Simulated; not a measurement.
Structure search for Hf2SnS3

These are results of DFT PBE, scalar-relativistic, plane waves, PAW, not measurements. All cells share a 420 eV cutoff and Γ-centred k meshes spaced at most about 0.3 Å⁻¹ (about 0.25 or finer for metals, 2π included). No spin polarisation.

Formation energies are uncorrected and refer to the elements' standard structures at the same level. The references include grey tin.

Temperature and zero-point effects are left out. Larger cells and other orderings weren't all tried, so the list isn't exhaustive. Spin–orbit coupling, which can matter for Hf, is left out. The reference form of S is held partly by dispersion forces, which this level lacks.

Invented guesses were relaxed alike, and ends that match in structure were merged. ΔE counts from the first row. Coordination counts S atoms around Hf and Sn (those within 1.25 times the shortest such distance or 1.15 times the sum of covalent radii, 1.27 where that leaves under three; a plus sign parts nearer from farther groups; the shortest distance is added where it exceeds 1.18 times the sum of covalent radii; a slash parts the counts of unlike sites). The ends were matched against large subsets of the Crystallography Open Database and the Materials Project, so a missing match doesn't prove that a structure is unreported.

```tsv
#	reached from	type and space group	atoms	Å³/atom	coordination	ΔE (meV/atom)	gap on mesh (eV)	in databases
1	LaZn2Ni3 type (P6/mmm)	P6/mmm (No. 191)	6	21.3	Hf 6, Sn 12 from 3.7 Å	0	0.00	no match
2	random cell	P4/mmm (No. 123)	6	23.3	Hf 4/4+2, Sn 12 from 3.5 Å	82	0.00	no match
3	Ce2CuSi3 type (P-6m2)	P-6m2 (No. 187)	6	19.0	Hf 9, Sn 3+2	884	0.00	no match
4	random cell	P6/mmm (No. 191)	6	23.5	Hf 2, Sn 2	912	0.00	no match
```

The lowest: Space group P6/mmm (No. 191), hexagonal, a = 6.566 Å, c = 3.425 Å. Around Hf lie 6 S at 2.55 Å, 2 Hf at 3.42 Å, 3 Sn at 3.79 Å and 3 Hf at 3.79 Å; Sn has 2 Sn at 3.42 Å, 12 S at 3.70 Å and 6 Hf at 3.79 Å; S has 4 Hf at 2.55 Å, 6 S at 3.28–3.42 Å and 4 Sn at 3.70 Å. Its energy over the elements is −0.88 eV/atom. It lies below the elements, which doesn't yet make it stable against other compounds or structures. An observed structure of this formula, if there is one, may be missing.

```yaml
crystal:
  lattice:
    - [6.56588, 0.00000, 0.00000]
    - [-3.28294, 5.68622, 0.00000]
    - [0.00000, 0.00000, 3.42477]
  atoms:
    - { symbol: Hf, position: [0.66667, 0.33333, 0.00000] }
    - { symbol: Hf, position: [0.33333, 0.66667, 0.00000] }
    - { symbol: Sn, position: [0.00000, 0.00000, 0.00000] }
    - { symbol: S, position: [0.50000, 0.50000, 0.50000] }
    - { symbol: S, position: [0.50000, 0.00000, 0.50000] }
    - { symbol: S, position: [0.00000, 0.50000, 0.50000] }
```

The second: Space group P4/mmm (No. 123), tetragonal, a = 5.007 Å, c = 5.569 Å. Hf on its first site is surrounded by 4 S at 2.50 Å and 2 Sn at 2.78 Å; around Hf on its second site lie 4 S at 2.50 Å and 2 S at 2.78 Å; around Sn lie 2 Hf at 2.78 Å; around S on a site of symmetry mmm lie 4 Hf at 2.50 Å; 1 more site not described. Counting S atoms around Hf and Sn, the first has Hf 6, Sn 12 from 3.7 Å and the second has Hf 4/4+2, Sn 12 from 3.5 Å. Cells relaxed within their symmetry can be saddle points.

Space group P4/mmm (No. 123). a = 5.007 Å, b = 5.007 Å, c = 5.569 Å, α = 90.00°, β = 90.00°, γ = 90.00°
```tsv
atom	site	symmetry	x	y	z
Hf	1c	4/mmm	0.5000	0.5000	0.0000
Hf	1a	4/mmm	0.0000	0.0000	0.0000
Sn	1d	4/mmm	0.5000	0.5000	0.5000
S	2f	mmm.	0.0000	0.5000	0.0000
S	1b	4/mmm	0.0000	0.0000	0.5000
```

Some candidate types were left out of the draw beforehand, so a known form may be missing.
